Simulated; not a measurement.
# YC in the zincblende structure: a workflow

Computed with an electronic-structure code (plane waves, PAW, 420 eV cutoff): PBE, scalar-relativistic, no spin polarisation, 12×12×12 k-mesh, Gaussian smearing of 0.05 eV; PAW files: the program's generated set soft_2.

The cell came from substitution into a structure type; whether the compound takes it is for experiment to say.

The first cell:

```xyz
2
Lattice="0.0000 2.7135 2.7135 2.7135 0.0000 2.7135 2.7135 2.7135 0.0000" Properties=species:S:1:pos:R:3 pbc="T T T"
Y     0.0000    0.0000    0.0000
C     1.3568    1.3568    1.3568
```

The runs in order:

```
run  level    k-mesh        kind  V (Å³/atom)  P (GPa)  E − E(final) (meV/atom)  gap on the mesh (eV)
  1    PBE  12×12×12  fixed cell        19.98      1.0                      0.8                 metal
  2    PBE  12×12×12  fixed cell        20.12      0.4                      0.2                 metal
  3    PBE  12×12×12  fixed cell        20.23      0.0                      0.0                 metal
```

The final structure (symmetry read at 0.01 Å). Symmetry: F-43m, No. 216, cubic system. Conventional cell: a = 5.449 Å, b = 5.449 Å, c = 5.449 Å, α = 90.00°, β = 90.00°, γ = 90.00°. Around Y (site symmetry -43m) lie 4 C at 2.36 Å. C (site symmetry -43m) is surrounded by 4 Y at 2.36 Å. (Neighbours are counted to 15 % beyond the shortest distance.)

```tsv
atom	site	symmetry	x	y	z
Y	4a	-43m	0.0000	0.0000	0.0000
C	4d	-43m	0.2500	0.2500	0.7500
```

At the final geometry the gap, band path included, is zero (metallic). The equation of state gives B0 = 82 GPa and B0′ = 3.5. Against the elements' standard states, run alike and uncorrected, the formation energy is 0.47 eV/atom, so this structure is unstable against them at this level. 

**Reading the result.**

The calculation's cell holds 15 valence electrons, an odd number. Without magnetic order each band takes two, so one stays part-filled and the crystal must be a metal. (Only strong correlation, outside this picture, could make a Mott insulator of it.)

Spin polarisation wasn't tried.

Timing: 11 of the runs behind this (PBE single point; inputs of 2 atoms) took 1.4 to 14 s of wall time each (median 1.5 s), on 2 threads of Arm Neoverse V2. Launch command: `dft run input.yaml --threads 2 --pin off --max-ram 2662MiB --backend cpu --events-out ev --progress --plain --runs-dir out`. The hosts were shared with other jobs. The program was a development build.
